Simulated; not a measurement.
Method: DFT PBE, scalar-relativistic, plane waves, PAW. All cells share a 420 eV cutoff and Γ-centred k meshes spaced at most about 0.3 Å⁻¹ (about 0.25 or finer for metals, 2π included). No spin polarisation.

All energies are static (0 K, no zero-point motion).

Question: Which of these relaxed structures of Zr₃AlN₄ is the lowest in energy?
A.

```
Zr Al N
1.0
     3.43707    0.00000    0.00000
     0.00000    3.43707    0.00000
     0.00000    0.00000    9.63348
Zr Al N
3 1 4
Direct
  0.50000 0.50000 0.23945
  0.00000 0.00000 0.50000
  0.50000 0.50000 0.76055
  0.00000 0.00000 0.00000
  0.50000 0.00000 0.10170
  0.00000 0.50000 0.36347
  0.50000 0.00000 0.63653
  0.00000 0.50000 0.89830
```

B.

```
Zr Al N
1.0
     3.12003    0.00000    0.00000
    -1.56001    2.70202    0.00000
     0.00000    0.00000   10.86444
Zr Al N
3 1 4
Direct
  0.33333 0.66667 0.75412
  0.33333 0.66667 0.24588
  0.66667 0.33333 0.50000
  0.66667 0.33333 0.00000
  0.00000 0.00000 0.62724
  0.00000 0.00000 0.11422
  0.00000 0.00000 0.88578
  0.00000 0.00000 0.37276
```

C.

```
Zr Al N
1.0
    -2.26285    2.26285    4.47502
     2.26285   -2.26285    4.47502
     2.26285    2.26285   -4.47502
Zr Al N
3 1 4
Direct
  0.25000 0.75000 0.50000
  0.75000 0.25000 0.50000
  0.00000 0.00000 0.00000
  0.50000 0.50000 0.00000
  0.50000 0.00000 0.50000
  0.00000 0.50000 0.50000
  0.27401 0.27401 0.00000
  0.72599 0.72599 0.00000
```

D.

```
Zr Al N
1.0
     4.84668    0.00000    0.00000
     0.00000    4.84668    0.00000
     0.00000    0.00000    4.84668
Zr Al N
3 1 4
Direct
  0.00000 0.50000 0.50000
  0.50000 0.00000 0.50000
  0.50000 0.50000 0.00000
  0.00000 0.00000 0.00000
  0.23281 0.23281 0.76719
  0.23281 0.76719 0.23281
  0.76719 0.23281 0.23281
  0.76719 0.76719 0.76719
```

E.

```
Zr Al N
1.0
     4.53495    0.00000    0.00000
     0.00000    4.53495    0.00000
     0.00000    0.00000    4.53495
Zr Al N
3 1 4
Direct
  0.50000 0.00000 0.50000
  0.00000 0.50000 0.50000
  0.50000 0.50000 0.00000
  0.00000 0.00000 0.00000
  0.50000 0.50000 0.50000
  0.00000 0.50000 0.00000
  0.50000 0.00000 0.00000
  0.00000 0.00000 0.50000
```

Answer: C. The next of these, E, lies 71 meV/atom higher. Forms: C I4/mmm; E Pm-3m; B P-6m2; A P-4m2; D P-43m. Counting N atoms around Al and Zr (those within 1.25 times the shortest such distance or 1.15 times the sum of covalent radii; a plus sign parts nearer from farther groups; the shortest distance is added where it is long for a bond): C has Zr 6, Al 2+4; E has Zr 6, Al 6 from 2.3 Å; B has Zr 6, Al 6; A has Zr 4, Al 4; D has Zr 4, Al 4. All come from invented guesses.

A magnetic state wasn't ruled out in cells without spin, among them I4/mmm, Pm-3m, P-6m2, P-4m2, P-43m. Cells relaxed within their symmetry can be saddle points. Some structure types and database cells were kept out of the candidates from the start, so a known form may be missing.
